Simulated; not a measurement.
All numbers below come from an electronic-structure code, DFT PBE, scalar-relativistic, plane waves, PAW. All cells share a 420 eV cutoff and Γ-centred k meshes spaced at most about 0.3 Å⁻¹ (about 0.25 or finer for metals, 2π included). No spin polarisation.

Each guess is relaxed in cell and atoms at zero pressure, on a coarse mesh first where it starts far from rest and then on a converged one. The steps can't lower the symmetry of the start, but it can rise. Energies are static (0 K, no zero-point motion).

Two unrelaxed guesses for Ta2AlN3:

A.

Space group P-6m2 (No. 187). a = 3.152 Å, b = 3.152 Å, c = 9.296 Å, α = 90.00°, β = 90.00°, γ = 120.00°
```
atom  site  symmetry       x       y       z
  Ta    2g       3m. 0.0000  0.0000  0.1667
  Al    1b      -6m2  0.0000  0.0000  0.5000
   N    1e      -6m2  0.6667  0.3333  0.0000
   N    2i       3m. 0.6667  0.3333  0.3333
```

B.

Space group P-62m (No. 189). a = 5.460 Å, b = 5.460 Å, c = 3.099 Å, α = 90.00°, β = 90.00°, γ = 120.00°
```
atom  site  symmetry       x       y       z
  Ta    2d      -6.. 0.6667  0.3333  0.5000
  Al    1b      -62m  0.0000  0.0000  0.5000
   N    3f       m2m  0.3333  0.3333  0.0000
```

Question: Where do they end, and which end is lower?

Answer: A ends lower, by 160 meV/atom. A: P-6m2 at 13.3 Å³/atom → P-6m2 at 10.4 Å³/atom; B: P-62m at 13.3 Å³/atom → P-62m at 10.5 Å³/atom. Counting N atoms around Al and Ta (those within 1.25 times the shortest such distance or 1.15 times the sum of covalent radii), the end of A and the end of B both have Ta 6, Al 6. End of A. Conventional cell: a = 2.928 Å, c = 8.366 Å. Ta is surrounded by 6 N at 2.23 Å, 1 Al at 2.73 Å and 7 Ta at 2.90–2.93 Å; around Al lie 6 N at 2.12 Å and 2 Ta at 2.73 Å; N on a site of symmetry -6m2 is surrounded by 6 Ta at 2.23 Å; 1 more site not described. End of B. Conventional cell: a = 5.065 Å, c = 2.840 Å. Ta has 6 N at 2.20 Å, 5 Ta at 2.84–2.92 Å and 3 Al at 2.92 Å; Al has 6 N at 2.22 Å, 2 Al at 2.84 Å and 6 Ta at 2.92 Å; around N lie 4 Ta at 2.20 Å and 2 Al at 2.22 Å.

Ends held by symmetry can be saddle points. Spin–orbit coupling, which can matter for Ta, is left out.
